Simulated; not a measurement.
**Sc2Si2O7: ⁴⁵Sc nuclear quadrupole resonance**

Cell: an entry of the Crystallography Open Database (COD), its atoms then relaxed with PBE in this cell.

Space group C2/m (No. 12); a = 6.5600, b = 8.5800, c = 4.7400 Å, β = 103.13°.

| site | Wyckoff | site symmetry | x | y | z |
| --- | --- | --- | --- | --- | --- |
| Sc | 4h | 2 | 0.5000 | 0.8105 | 0.5000 |
| Si | 4i | m | 0.2233 | 0.0000 | 0.9062 |
| O5 | 2a | 2/m | 0.0000 | 0.0000 | 0.0000 |
| O6 | 4i | m | 0.3947 | 0.0000 | 0.2196 |
| O8 | 8j | 1 | 0.2345 | 0.1575 | 0.7111 |

One atom of each set is listed; the run and its k-mesh use a cell of 11 atoms with edges of 5.40, 5.40, 4.74 Å.

Computed with an electronic-structure code: DFT, r2SCAN, plane waves and PAW (field gradients read without the response of the frozen cores, which leaves them typically 4 to 6 % off), scalar-relativistic, 500 eV cutoff, Γ-centred 5×5×5 k-points, Fermi–Dirac smearing 0.02 eV.

⁴⁵Sc: I = 7/2, Q = -220.0 mb (year-2017 value). Static lattice, zero field.

(1) The simulated lines lie at 2.11, 2.82, 4.41, 4.93 MHz. What are |C_Q|, η and |V_zz| at Sc?

Answers

(1) For I = 7/2 and η = 0 the lines are |C_Q|/14 times 1, 2 and 3; η shifts the lowest up most. At large η the states mix, and weaker lines appear at sums of the main ones; lines under 5 % of the strongest are left out. Here |C_Q| = 20.9 MHz, η = 0.38 and |V_zz| = 3.92 × 10²¹ V/m². The calculation gives V_zz positive; the lines don't show the sign. The site has 6 O at 2.10–2.21 Å.

At this cell the r2SCAN pressure is -5 GPa, so with r2SCAN the cell would shrink if it were relaxed. The entry's cell may itself be off. The largest force is 0.4 eV/Å, so the atoms aren't at the calculated equilibrium and relaxing them would move these values. The database positions were far from equilibrium, so the relaxed structure may not be the compound's real one.

Time and hardware: the run behind this (11 atoms in its input) took 12 s of wall time on one thread of AMD EPYC 9R45 (Zen 5), with a peak memory of 0.79 GiB. The command was `dft run input.yaml --threads 1 --pin off --max-ram 3072MiB --backend cpu --events-out ev --progress --plain --runs-dir out`. The host was shared with other jobs. The program was a development build.
